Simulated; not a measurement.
## Single run: TmPb3

The command:

```bash
dft run input.yaml --threads 1 --pin off --max-ram 2560MiB --backend cpu --events-out ev --progress --plain --runs-dir out
```

input.yaml:

```yaml
crystal:
  lattice:
    - [4.792404, -0.011156, -0.00431]
    - [-0.011156, 4.793999, -0.005016]
    - [-0.00431, -0.005016, 4.803178]
  atoms:
    - { symbol: Tm, position: [0.994695, 0.012136, 0.984128], spin: 1.2 }
    - { symbol: Pb, position: [0.983217, 0.536111, 0.50603] }
    - { symbol: Pb, position: [0.48997, 0.017979, 0.481069] }
    - { symbol: Pb, position: [0.514248, 0.485225, 0.015809] }
kpoints:
  mp_grid: { grid: [4, 4, 4], shift: [0.0, 0.0, 0.5] }
magnetization:
  spin_polarized: true
scf:
  occupations: { method: gaussian, width: 0.0397 }
  max_iter: 75
hamiltonian:
  pseudopotentials: { kind: paw }
  xc: pbe
basis:
  ecutwfc: 420
  ecutrho_ratio: 0
output:
  forces: true
  stress: true
  eigenvalues: true
```

Origin of the cell: a strained cell with displaced atoms, so it need not be a known compound.

Output:

```
Error: invalid value for `basis.ecutrho_ratio`: must be in [1, 1024]; got 0
```

Why did it fail?

It holds a density cutoff below four times the waves': `basis.ecutrho_ratio` typed as 0. The input was rejected before any iteration.

Time and hardware: the run behind this (4 atoms in its input) lasted 0.05 s of wall time on one thread (processor not recorded). The program was a development build.
